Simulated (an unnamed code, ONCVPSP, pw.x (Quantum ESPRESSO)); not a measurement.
## phosphorus: does the ONCV potential hold in the solid?

ONCVPSP 4.0.1.1 (patched build) input, shortened (lines: element, Z, core and valence counts, functional; n l f; lmax; l rc ep ncon nbas qcut; lloc lpopt rc5 dvloc0; l nproj debl; icmod fcfact rcfact), PBE, scalar-relativistic:

```
  P 15.00    3    2        4      upf
    1    0    2.00
    2    0    2.00
    2    1    6.00
    3    0    2.00
    3    1    3.00
    2
    0    1.40    0.00    3    6    4.50
    1    1.65    0.00    5    9    5.70
    2    1.55    0.04    4    8    6.10
    4    3    0.90   -1.00
    0    3    3.40
    1    1    1.00
    2    3    2.70
    3    5.25    1.20
```

Crystal test: sc P in pw.x 7.5, no spin, 13³ k-points, Fermi–Dirac smearing 0.01 Ry, cutoffs 60/240 Ry. The reference is all-electron LAPW (unnamed code) with the same functional, mesh and smearing; V0 and B0 come from Birch–Murnaghan fits to the pressures at five volumes. Errors are pseudo minus all-electron; Δ is the rms difference of the E(V) curves that follow from these fits, minima aligned, over ±6 % about the mean V0. Mesh and smearing are coarse, so the numbers serve the comparison and aren't converged zero-temperature values; the lattice is a test structure that the element need not adopt.

All-electron: a0 = 2.447 Å (V0 = 14.66 Å³/atom), B0 = 113.3 GPa.

**Question.** How far does the potential miss the all-electron equation of state?

**Answer.** mean pressure error (GPa): -0.39; a0 (Å): 2.444; a0 error (%): -0.11; B0 error (%): +0.7; Δ (meV/atom): 1.2.

```json
{"V (Å³/atom)": "13.890", "P all-electron (GPa)": "7.01", "P pseudo (GPa)": "6.56"}
{"V (Å³/atom)": "14.255", "P all-electron (GPa)": "3.42", "P pseudo (GPa)": "3.00"}
{"V (Å³/atom)": "14.621", "P all-electron (GPa)": "0.27", "P pseudo (GPa)": "-0.12"}
{"V (Å³/atom)": "14.987", "P all-electron (GPa)": "-2.41", "P pseudo (GPa)": "-2.76"}
{"V (Å³/atom)": "15.352", "P all-electron (GPa)": "-4.62", "P pseudo (GPa)": "-4.95"}
```

**Question.** At the middle volume, how do free energy and pressure move when the wave cutoff is lowered (ecutrho kept at four times it)?

**Answer.**

```tsv
cutoff (Ry)	shift of F (meV/atom)	shift of P (GPa)
27	+24.7	-0.19
36	+8.2	-0.27
48	+0.8	+0.04
```

The run at the middle volume (84 k-points, 7 iterations) took about 11 s on one core of a shared host (Neoverse-N1, 64 threads, 124 GiB, load 60).
